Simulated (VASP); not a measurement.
# BP: G0W0 on PBE, by tags set

BP, F-43m (no. 216), 2 atoms in the cell. PBE, GW; PAW potentials P_GW, B_GW (PBE set).

| Tags set | Quasiparticle gap on the mesh (eV) | Gap of the starting point on the mesh (eV) | Quasiparticle gap at the zone centre (eV) | Starting gap at the zone centre (eV) | Correction of the gap between the band edges on the mesh (eV) | Time (s) |
|---|---|---|---|---|---|---|
| defaults | 1.99 | 1.34 | 4.22 | 3.36 | 0.66 | 14 |
| LPEAD=True | 2.25 | 1.34 | 4.47 | 3.36 | 0.91 | 14 |
| LOPTICS=False | 5.97 | 1.34 | 8.18 | 3.36 | 4.63 | 14 |
| LNABLA=True | 2.00 | 1.34 | 4.22 | 3.36 | 0.66 | 14 |

Limits: the gaps are those between levels on the mesh, so a band edge that lies off it isn't seen; an odd mesh misses the points of the zone boundary, where band edges often lie; row 3: the long-wave limit of the screening is missing, so the gap is far too large.

## Input of the first row

INCAR.step1:
```
ALGO     = Normal         # electronic algorithm
EDIFF    = 1E-8           # SCF threshold, eV
ENCUT    = 400            # plane-wave cutoff, eV
GGA      = PE             # functional
ISMEAR   = 0              # smearing method
KPAR     = 4            
LASPH    = True           # aspherical terms in the spheres
LCHARG   = False          # write CHGCAR
LREAL    = False          # projectors in reciprocal space
LWAVE    = True           # write WAVECAR
NELM     = 150            # most SCF steps
PREC     = Accurate       # precision mode
SIGMA    = 0.05           # smearing width, eV
```

INCAR.step2, as INCAR.step1 but for:
```
- ALGO = Normal
- NELM = 150
+ ALGO = Exact
+ ISTART = 1
+ LOPTICS = True
+ NBANDS = 108
+ NELM = 1
```

INCAR.step3, as INCAR.step2 but for:
```
- ALGO = Exact
- EDIFF = 1E-8
- LOPTICS = True
- LWAVE = True
- NELM = 1
+ ALGO = EVGW0
+ ENCUTGW = 160
+ LWAVE = False
+ NBANDSGW = 8
+ NELMGW = 1
+ NOMEGA = 96
+ OMEGAMAX = 20
+ PRECFOCK = Fast
```

KPOINTS:
```
k-points
0
Gamma
  3 3 3
```

POSCAR:
```
BP
1.0
    0.0000000000      2.2690000000      2.2690000000
    2.2690000000      0.0000000000      2.2690000000
    2.2690000000      2.2690000000      0.0000000000
P B
1 1
Direct
    0.7500000000      0.7500000000      0.7500000000
    0.0000000000      0.0000000000      0.0000000000
```

Commands (each step's output is kept before the next begins):
```
cat potpaw_PBE.64/P_GW/POTCAR potpaw_PBE.64/B_GW/POTCAR > POTCAR
cp INCAR.step1 INCAR
mpirun -np 4 vasp_std > vasp.out
cp INCAR.step2 INCAR
mpirun -np 4 vasp_std > vasp.out
cp INCAR.step3 INCAR
mpirun -np 4 vasp_std > vasp.out
```

Changes of the last row against the first:
```
(step 2)
+ LNABLA = True
```

VASP 6.6.1 took 14 s on 4 cores (Intel Xeon Platinum 8488C (Sapphire Rapids)), a shared host.
